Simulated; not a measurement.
**Forms of MgSn2N2: one energy to predict**

These are results of an electronic-structure code, DFT PBE, scalar-relativistic, plane waves, PAW, not measurements. All cells share a 420 eV cutoff and Γ-centred k meshes spaced at most about 0.3 Å⁻¹ (about 0.25 or finer for metals, 2π included). No spin polarisation.

These are static total energies at zero pressure. Rows are sorted by volume; energies count from the lowest form computed. Coordination counts N atoms around Mg and Sn (those within 1.25 times the shortest such distance or 1.15 times the sum of covalent radii; a plus sign parts nearer from farther groups; the shortest distance is added where it is long for a bond; a slash parts the counts of unlike sites). The table shows 6 of 14 forms computed.

```tsv
row	form	source	atoms	coordination	V (Å³/atom)	gap on mesh (eV)	ΔE (meV/atom)
1	P-3m1	invented	5	Mg 6, Sn 3	16.8	0.89	0
2	R-3m	invented	5	Mg 6, Sn 3	17.8	0.87	4
3	P-3m1	invented	5	Mg 6 from 3.8 Å, Sn 3+1	18.2	0	495
4	R3m	invented	5	Mg 1, Sn 1+3 from 2.7 Å/6+3 from 3.4 Å	20.9	0	353
5	P4/mmm	invented	5	Mg 2, Sn 8 from 3.3 Å/8+8 from 4.0 Å	24.0	0	565
6	Pmmm	invented	5	Mg 4, Sn 2	34.3	0.95	?
```

The cell of row 6:

```xyz
5
Lattice="3.0887 0.0000 0.0000 0.0000 4.9418 0.0000 0.0000 0.0000 11.2303" Properties=species:S:1:pos:R:3 pbc="T T T"
Mg    1.5443    2.4709    0.0000
Sn    1.5443    2.4709    8.2635
Sn    1.5443    2.4709    2.9667
N     0.0000    2.4709    9.7148
N     0.0000    2.4709    1.5155
```

Q: How far above the lowest form does the open row lie?

A: 0.32 eV/atom, which puts it above row 2 and below row 4. Counting N atoms around Mg and Sn, row 6 has Mg 4, Sn 2 and the lowest form (row 1) has Mg 6, Sn 3. Shaken at random and relaxed again, this cell came back.

An observed structure of this formula, if there is one, may be missing.

Weakly bound directions are ill-defined at this level, which has no dispersion term (P-3m1 at 16.8 Å³/atom, R-3m, Pmmm), and this can change margins and order among such cells. Kohn–Sham gaps at this level usually fall short of measured ones. The zero gap of P-3m1 at 18.2 Å³/atom may come from the functional, which often closes small gaps. Cells without such a test can be saddle points. Some structure types and database cells were kept out of the candidates from the start, so a known form may be missing.
